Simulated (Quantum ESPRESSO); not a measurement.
# ZnS, zinc blende or diamond type, strained in the (001) plane: a series in biaxial strain in the plane, part 2 of 5

Aim: how the results for ZnS, zinc blende or diamond type, strained in the (001) plane change with biaxial strain in the plane.

Quantum ESPRESSO 7.5; plane-wave DFT, PBE, GBRV ultrasoft pseudopotentials.

So far. Step 2 (Variable-cell relaxation of the reference):  The last row is no step: it is a fresh SCF in the final cell with a new plane-wave basis, +1 meV from the row before.

## 3. Variable-cell relaxation, -4 %

What the set-up leaves free in this member is relaxed.

m0.relax.in

```
&control
  prefix = 'm0.relax'
  outdir = './out'
  pseudo_dir = './pseudo'
  nstep = 40
  forc_conv_thr = 0.001
  calculation = 'vc-relax'
/
&system
  ibrav = 0
  nat = 4
  ntyp = 2
  ecutwfc = 50
  ecutrho = 250
  occupations = 'fixed'
/
&electrons
  conv_thr = 1e-10
  mixing_beta = 0.6
  electron_maxstep = 120
/
&ions
/
&cell
  cell_dofree = 'z'
  press_conv_thr = 0.3
/
ATOMIC_SPECIES
  Zn  65.3800  zn_pbe_v1.uspp.F.UPF
  S   32.0600  s_pbe_v1.4.uspp.F.UPF
CELL_PARAMETERS angstrom
  3.69214381056000 0.00000000000000 0.00000000000000
  0.00000000000000 3.69214381056000 0.00000000000000
  0.00000000000000 0.00000000000000 5.43791632300000
ATOMIC_POSITIONS crystal
  Zn  0.000000000000 0.000000000000 0.000000000000
  S   0.500000000000 0.000000000000 0.249999993300
  Zn  0.500000000000 0.500000000000 0.500000000000
  S   0.000000000000 0.500000000000 0.750000006700
K_POINTS automatic
  6 6 6 0 0 0
```

Command:

```
OMP_NUM_THREADS=1 mpirun -n 4 pw.x -nk 4 -in m0.relax.in > m0.relax.out
```

What it wrote:

```text
[banner, memory and clock lines left out]
Program PWSCF v.7.5 starts
[citation notice left out]

[...]
Message from routine setup:
[...]
bravais-lattice index     =            0
     lattice parameter (alat)  =       6.9771  a.u.
     unit-cell volume          =     500.2491 (a.u.)^3
     number of atoms/cell      =            4
     number of atomic types    =            2
     number of electrons       =        52.00
     number of Kohn-Sham states=           26
     kinetic-energy cutoff     =      50.0000  Ry
     charge density cutoff     =     250.0000  Ry
     scf convergence threshold =      1.0E-10
     mixing beta               =       0.6000
     number of iterations used =            8  plain     mixing
     energy convergence thresh.=      1.0E-04
     force convergence thresh. =      1.0E-03
     press convergence thresh. =      3.0E-01
     Exchange-correlation=  SLA  PW   PBX  PBC
                           (   1   4   3   4   0   0   0)
     nstep                     =           40

[...]
PseudoPot. # 1 for Zn read from file:
     ./pseudo/zn_pbe_v1.uspp.F.UPF
     Pseudo is Ultrasoft, Zval = 20.0
     Generated by new atomic code, or converted to UPF format
     Using radial grid of  943 points,  6 beta functions with:
                l(1) =   0
                l(2) =   0
                l(3) =   1
                l(4) =   1
                l(5) =   2
                l(6) =   2
     Q(r) pseudized with  8 coefficients,  rinner =    1.100   1.100   1.100
                                                       1.100   1.100

     PseudoPot. # 2 for S  read from file:
     ./pseudo/s_pbe_v1.4.uspp.F.UPF
     Pseudo is Ultrasoft + core correction, Zval =  6.0
     Generated by new atomic code, or converted to UPF format
     Using radial grid of  907 points,  6 beta functions with:
                l(1) =   0
                l(2) =   0
                l(3) =   1
                l(4) =   1
                l(5) =   2
                l(6) =   2
     Q(r) pseudized with  8 coefficients,  rinner =    1.300   1.300   1.300
                                                       1.300   1.300

     atomic species   valence    mass     pseudopotential
     Zn               20.00    65.38000     Zn( 1.00)
     S                 6.00    32.06000     S ( 1.00)

      8 Sym. Ops. (no inversion) found

[...]
number of k points=    40
[...]
Dense  grid:    33399 G-vectors     FFT dimensions: (  36,  36,  54)

     Smooth grid:    23823 G-vectors     FFT dimensions: (  32,  32,  48)

     Initial potential from superposition of free atoms

     starting charge      51.9996, renormalised to      52.0000
     Starting wfcs are   34 randomized atomic wfcs

     per-process dynamical memory:    53.5 Mb

     Self-consistent Calculation

     iteration #  1     ecut=    50.00 Ry     beta= 0.60
     Davidson diagonalization with overlap
     ethr =  1.00E-02,  avg # of iterations =  1.1

     Threshold (ethr) on eigenvalues was too large:
     Diagonalizing with lowered threshold

     Davidson diagonalization with overlap
     ethr =  4.09E-04,  avg # of iterations =  2.0

     total energy              =    -971.45415846 Ry
     estimated scf accuracy    <       0.21397372 Ry

     iteration #  2     ecut=    50.00 Ry     beta= 0.60
[...]
total energy              =    -971.51420494 Ry
     estimated scf accuracy    <       0.09059278 Ry

     iteration #  3     ecut=    50.00 Ry     beta= 0.60
[...]
total energy              =    -971.53246776 Ry
     estimated scf accuracy    <       0.00340967 Ry

     iteration #  4     ecut=    50.00 Ry     beta= 0.60
[...]
total energy              =    -971.53308714 Ry
     estimated scf accuracy    <       0.00044086 Ry

     iteration #  5     ecut=    50.00 Ry     beta= 0.60
[...]
total energy              =    -971.53311822 Ry
     estimated scf accuracy    <       0.00001887 Ry

     iteration #  6     ecut=    50.00 Ry     beta= 0.60
[...]
total energy              =    -971.53312414 Ry
     estimated scf accuracy    <       0.00000415 Ry

[...]
iteration #  9     ecut=    50.00 Ry     beta= 0.60
[...]
total energy              =    -971.53312652 Ry
     estimated scf accuracy    <       0.00000002 Ry

     iteration # 10     ecut=    50.00 Ry     beta= 0.60
[...]
total energy              =    -971.53312652 Ry
     estimated scf accuracy    <       0.00000002 Ry

     iteration # 11     ecut=    50.00 Ry     beta= 0.60
[...]
total energy              =    -971.53312652 Ry
     estimated scf accuracy    <          2.6E-09 Ry

     iteration # 12     ecut=    50.00 Ry     beta= 0.60
[...]
End of self-consistent calculation

          k = 0.0000 0.0000 0.0000 (  2983 PWs)   bands (ev):

  -117.4048-117.4048 -71.5763 -71.5763 -71.5762 -71.5762 -71.5673 -71.5669
    -5.9481  -4.5955   0.9452   1.0362   1.0618   1.0618   1.4540   1.4540
     1.6184   1.6384   1.7153   1.8176   2.6881   5.3489   5.3489   7.5417
     7.7045   7.7045

          k = 0.0000 0.0000 0.1132 (  2983 PWs)   bands (ev):

  -117.4048-117.4048 -71.5763 -71.5763 -71.5763 -71.5763 -71.5674 -71.5669
    -5.8733  -4.7075   0.9418   1.0237   1.0820   1.0820   1.4194   1.4194
     1.6086   1.6435   1.6958   1.7102   3.0691   5.4810   5.4810   6.9741
     7.4947   7.4947

[...]
highest occupied level (ev):     7.7045

!    total energy              =    -971.53312653 Ry
     estimated scf accuracy    <          2.6E-12 Ry

     The total energy is the sum of the following terms:
     one-electron contribution =    -893.87120420 Ry
     hartree contribution      =     462.12821294 Ry
     xc contribution           =    -101.51069781 Ry
     ewald contribution        =    -438.27943745 Ry

     convergence has been achieved in  12 iterations

     Forces acting on atoms (cartesian axes, Ry/au):

     atom    1 type  1   force =     0.00000000    0.00000000    0.00000000
     atom    2 type  2   force =     0.00000000    0.00000000   -0.00000007
     atom    3 type  1   force =     0.00000000    0.00000000    0.00000000
     atom    4 type  2   force =     0.00000000    0.00000000    0.00000007

     Total force =     0.000000     Total SCF correction =     0.000001
     SCF correction compared to forces is large: reduce conv_thr to get better values

     Computing stress (Cartesian axis) and pressure

          total   stress  (Ry/bohr**3)                   (kbar)     P=       68.21
   0.00050219   0.00000000   0.00000000           73.87        0.00        0.00
   0.00000000   0.00050219   0.00000000            0.00       73.87        0.00
   0.00000000   0.00000000   0.00038676            0.00        0.00       56.89

     BFGS Geometry Optimization
     Energy error            =      1.9E-03 Ry
     Gradient error          =      6.9E-08 Ry/Bohr
     Cell gradient error     =      5.7E+01 kbar

     number of scf cycles    =   1
     number of bfgs steps    =   0

     enthalpy           new  =    -971.5331265250 Ry

     new trust radius        =       0.0432522703 bohr
     new conv_thr            =            1.0E-10 Ry

     new unit-cell volume =    505.08608 a.u.^3 (    74.84604 Ang^3 )
     density =      4.32362 g/cm^3

CELL_PARAMETERS (angstrom)
   3.692143811   0.000000000   0.000000000
   0.000000000   3.692143811   0.000000000
   0.000000000   0.000000000   5.490496042

ATOMIC_POSITIONS (crystal)
Zn               0.0000000000        0.0000000000        0.0000000000
S                0.5000000000        0.0000000000        0.2499999866
Zn               0.5000000000        0.5000000000        0.5000000000
S                0.0000000000        0.5000000000        0.7500000134

[...]
NEW-OLD atomic charge density approx. for the potential
     New effective cutoffs (rho, wfc):  249.62   49.97

     per-process dynamical memory:    78.4 Mb

[...]
!    total energy              =    -971.53478352 Ry
[...]
Total force =     0.000000     Total SCF correction =     0.000000
[...]
number of bfgs steps    =   1
[...]
new trust radius        =       0.0645670042 bohr
[...]
!    total energy              =    -971.53648490 Ry
[...]
Total force =     0.000000     Total SCF correction =     0.000000
[...]
number of bfgs steps    =   2
[...]
new trust radius        =       0.0863874234 bohr
[...]
!    total energy              =    -971.53735423 Ry
[...]
Total force =     0.000000     Total SCF correction =     0.000000
[...]
number of bfgs steps    =   3
[...]
new trust radius        =       0.0043847246 bohr
[...]
!    total energy              =    -971.53735639 Ry
[...]
Total force =     0.000000     Total SCF correction =     0.000000
[...]
Self-consistent Calculation

     iteration #  1     ecut=    50.00 Ry     beta= 0.60
     Davidson diagonalization with overlap
     ethr =  1.00E-06,  avg # of iterations =  9.0

     total energy              =    -971.46146465 Ry
     estimated scf accuracy    <       0.21342418 Ry

[...]
iteration # 15     ecut=    50.00 Ry     beta= 0.60
[...]
End of self-consistent calculation

          k = 0.0000 0.0000 0.0000 (  3121 PWs)   bands (ev):

  -117.9209-117.9208 -72.0965 -72.0965 -72.0964 -72.0964 -72.0771 -72.0766
    -6.2510  -5.0644   0.5436   0.5768   0.6298   0.6298   0.9758   0.9758
     1.1056   1.1394   1.1968   1.2542   2.0652   5.0431   5.0431   6.7661
     7.1217   7.1217

          k = 0.0000 0.0000 0.1083 (  3120 PWs)   bands (ev):

  -117.9209-117.9208 -72.0965 -72.0965 -72.0964 -72.0964 -72.0770 -72.0767
    -6.1851  -5.1621   0.5364   0.5684   0.6485   0.6485   0.9467   0.9467
     1.0968   1.1433   1.1559   1.1930   2.4107   5.1593   5.1593   6.2047
     6.9392   6.9392

[...]
1.1237
```

Run time: 95 s. Hardware: 4 MPI ranks of Arm Neoverse V1, shared host; peak memory 0.42 GiB; 6.3 min of CPU time.

Step by step:

```csv
step,energy less that of the first step (eV),largest force (eV/Å),volume (Å³)
1,0.0000,0.0000,74.13
2,-0.0225,0.0000,74.85
3,-0.0457,0.0000,75.92
4,-0.0575,0.0000,77.37
5,-0.0575,0.0000,77.44
6,-0.0656,0.0000,77.44
```

```csv
"conventional cell, symmetrised",before,after,change
a (Å),3.692,3.692,+0.0 %
b (Å),3.692,3.692,+0.0 %
c (Å),5.438,5.681,+4.5 %
volume (Å³/atom),18.53,19.36,+4.5 %
```

Final coordinates:

```xyz
4
Lattice="3.6921 0.0000 0.0000 0.0000 3.6921 0.0000 0.0000 0.0000 5.6811" Properties=species:S:1:pos:R:3 pbc="T T T"
Zn    0.0000    0.0000    0.0000
S     1.8461    0.0000    1.4203
Zn    1.8461    1.8461    2.8405
S     0.0000    1.8461    4.2608
```

 The last row is no step: it is a fresh SCF in the final cell with a new plane-wave basis, -8 meV from the row before.

Read from the output:

| Quantity | Value |
| --- | --- |
| free energy | -13218.4472 eV |
| valence top, on the run's zero | 7.122 eV |

## 4. SCF with pw.x, -4 %

The self-consistent run of this member.

m0.scf.in

```
&control
  prefix = 'm0.scf'
  outdir = './out'
  pseudo_dir = './pseudo'
  calculation = 'scf'
  tprnfor = .true.
/
&system
  ibrav = 0
  nat = 4
  ntyp = 2
  ecutwfc = 40
  ecutrho = 200
  occupations = 'fixed'
  nbnd = 30
/
&electrons
  conv_thr = 1e-09
  mixing_beta = 0.6
  electron_maxstep = 120
/
ATOMIC_SPECIES
  Zn  65.3800  zn_pbe_v1.uspp.F.UPF
  S   32.0600  s_pbe_v1.4.uspp.F.UPF
CELL_PARAMETERS angstrom
  3.69214381100000 0.00000000000000 0.00000000000000
  0.00000000000000 3.69214381100000 0.00000000000000
  0.00000000000000 0.00000000000000 5.68108994800000
ATOMIC_POSITIONS crystal
  Zn  0.000000000000 0.000000000000 0.000000000000
  S   0.500000000000 0.000000000000 0.250000005500
  Zn  0.500000000000 0.500000000000 0.500000000000
  S   0.000000000000 0.500000000000 0.749999994500
K_POINTS automatic
  6 6 6 0 0 0
```

Command:

```
OMP_NUM_THREADS=1 mpirun -n 4 pw.x -nk 4 -in m0.scf.in > m0.scf.out
```

What it wrote:

```text
[banner, memory and clock lines left out]
Program PWSCF v.7.5 starts
[citation notice left out]

[...]
Message from routine setup:
[...]
bravais-lattice index     =            0
     lattice parameter (alat)  =       6.9771  a.u.
     unit-cell volume          =     522.6193 (a.u.)^3
     number of atoms/cell      =            4
     number of atomic types    =            2
     number of electrons       =        52.00
     number of Kohn-Sham states=           30
     kinetic-energy cutoff     =      40.0000  Ry
     charge density cutoff     =     200.0000  Ry
     scf convergence threshold =      1.0E-09
     mixing beta               =       0.6000
     number of iterations used =            8  plain     mixing
     Exchange-correlation=  SLA  PW   PBX  PBC
                           (   1   4   3   4   0   0   0)

[...]
PseudoPot. # 1 for Zn read from file:
     ./pseudo/zn_pbe_v1.uspp.F.UPF
     Pseudo is Ultrasoft, Zval = 20.0
     Generated by new atomic code, or converted to UPF format
     Using radial grid of  943 points,  6 beta functions with:
                l(1) =   0
                l(2) =   0
                l(3) =   1
                l(4) =   1
                l(5) =   2
                l(6) =   2
     Q(r) pseudized with  8 coefficients,  rinner =    1.100   1.100   1.100
                                                       1.100   1.100

     PseudoPot. # 2 for S  read from file:
     ./pseudo/s_pbe_v1.4.uspp.F.UPF
     Pseudo is Ultrasoft + core correction, Zval =  6.0
     Generated by new atomic code, or converted to UPF format
     Using radial grid of  907 points,  6 beta functions with:
                l(1) =   0
                l(2) =   0
                l(3) =   1
                l(4) =   1
                l(5) =   2
                l(6) =   2
     Q(r) pseudized with  8 coefficients,  rinner =    1.300   1.300   1.300
                                                       1.300   1.300

     atomic species   valence    mass     pseudopotential
     Zn               20.00    65.38000     Zn( 1.00)
     S                 6.00    32.06000     S ( 1.00)

      8 Sym. Ops. (no inversion) found

[...]
number of k points=    40
[...]
Dense  grid:    24945 G-vectors     FFT dimensions: (  32,  32,  50)

     Smooth grid:    17887 G-vectors     FFT dimensions: (  30,  30,  45)

     Initial potential from superposition of free atoms

     starting charge      51.9996, renormalised to      52.0000
     Starting wfcs are   34 randomized atomic wfcs

     per-process dynamical memory:    39.5 Mb

     Self-consistent Calculation

     iteration #  1     ecut=    40.00 Ry     beta= 0.60
     Davidson diagonalization with overlap
     ethr =  1.00E-02,  avg # of iterations =  3.8

     Threshold (ethr) on eigenvalues was too large:
     Diagonalizing with lowered threshold

     Davidson diagonalization with overlap
     ethr =  4.04E-04,  avg # of iterations =  2.2

     total energy              =    -971.45886173 Ry
     estimated scf accuracy    <       0.21084004 Ry

     iteration #  2     ecut=    40.00 Ry     beta= 0.60
[...]
total energy              =    -971.51410485 Ry
     estimated scf accuracy    <       0.09431929 Ry

     iteration #  3     ecut=    40.00 Ry     beta= 0.60
[...]
total energy              =    -971.53431833 Ry
     estimated scf accuracy    <       0.00379404 Ry

     iteration #  4     ecut=    40.00 Ry     beta= 0.60
[...]
total energy              =    -971.53490196 Ry
     estimated scf accuracy    <       0.00039447 Ry

     iteration #  5     ecut=    40.00 Ry     beta= 0.60
[...]
total energy              =    -971.53492247 Ry
     estimated scf accuracy    <       0.00000492 Ry

     iteration #  6     ecut=    40.00 Ry     beta= 0.60
[...]
total energy              =    -971.53492742 Ry
     estimated scf accuracy    <       0.00000024 Ry

     iteration #  7     ecut=    40.00 Ry     beta= 0.60
[...]
total energy              =    -971.53492751 Ry
     estimated scf accuracy    <       0.00000010 Ry

     iteration #  8     ecut=    40.00 Ry     beta= 0.60
[...]
total energy              =    -971.53492751 Ry
     estimated scf accuracy    <       0.00000002 Ry

     iteration #  9     ecut=    40.00 Ry     beta= 0.60
[...]
total energy              =    -971.53492752 Ry
     estimated scf accuracy    <          2.2E-09 Ry

     iteration # 10     ecut=    40.00 Ry     beta= 0.60
[...]
End of self-consistent calculation

          k = 0.0000 0.0000 0.0000 (  2201 PWs)   bands (ev):

  -117.9157-117.9157 -72.0917 -72.0917 -72.0917 -72.0917 -72.0721 -72.0720
    -6.2507  -5.0639   0.5447   0.5781   0.6312   0.6312   0.9776   0.9776
     1.1076   1.1417   1.1991   1.2559   2.0660   5.0437   5.0437   6.7669
     7.1228   7.1228   9.1635  10.7102  11.6213  13.4224

          k = 0.0000 0.0000 0.1083 (  2213 PWs)   bands (ev):

  -117.9157-117.9157 -72.0917 -72.0917 -72.0917 -72.0917 -72.0721 -72.0720
    -6.1847  -5.1617   0.5375   0.5696   0.6499   0.6499   0.9484   0.9484
     1.0988   1.1455   1.1577   1.1953   2.4115   5.1600   5.1600   6.2055
     6.9403   6.9403   9.7620  10.8267  11.6997  13.1174

[...]
highest occupied, lowest unoccupied level (ev):     7.1228    9.1635

!    total energy              =    -971.53492752 Ry
     estimated scf accuracy    <          1.8E-10 Ry

     The total energy is the sum of the following terms:
     one-electron contribution =    -904.39233284 Ry
     hartree contribution      =     466.40920090 Ry
     xc contribution           =    -101.43082302 Ry
     ewald contribution        =    -432.12097255 Ry

     convergence has been achieved in  10 iterations

     Forces acting on atoms (cartesian axes, Ry/au):

     atom    1 type  1   force =     0.00000000    0.00000000    0.00000000
     atom    2 type  2   force =     0.00000000    0.00000000    0.00000011
     atom    3 type  1   force =     0.00000000    0.00000000    0.00000000
     atom    4 type  2   force =     0.00000000    0.00000000   -0.00000011

     Total force =     0.000000     Total SCF correction =     0.000002
     SCF correction compared to forces is large: reduce conv_thr to get better values

[...]
```

Run time: 14 s. Hardware: 4 MPI ranks; peak memory 0.33 GiB.

Read from the output:

| Quantity | Value |
| --- | --- |
| free energy | -13218.4061 eV |
| valence top, on the run's zero | 7.123 eV |
| conduction bottom, on the run's zero | 9.164 eV |
| gap by band count | 2.041 eV |

[end of part 2 of 5]

[Logs are printed without paths, hosts, clocks, repeated set-up lines and the standing remarks that a program may print on its own settings, such as how far it seeks lower states.]

[Hosts, paths, dates, database ids (printed as entryN), source tags and the programs' standing remarks are cut or masked in the printed files.]

[Maps of the electrostatic potential energy from the unnamed code leave out the sawtooth potential of an applied field or a dipole correction, so their vacuum need not be flat; planar profiles and work functions include it.]
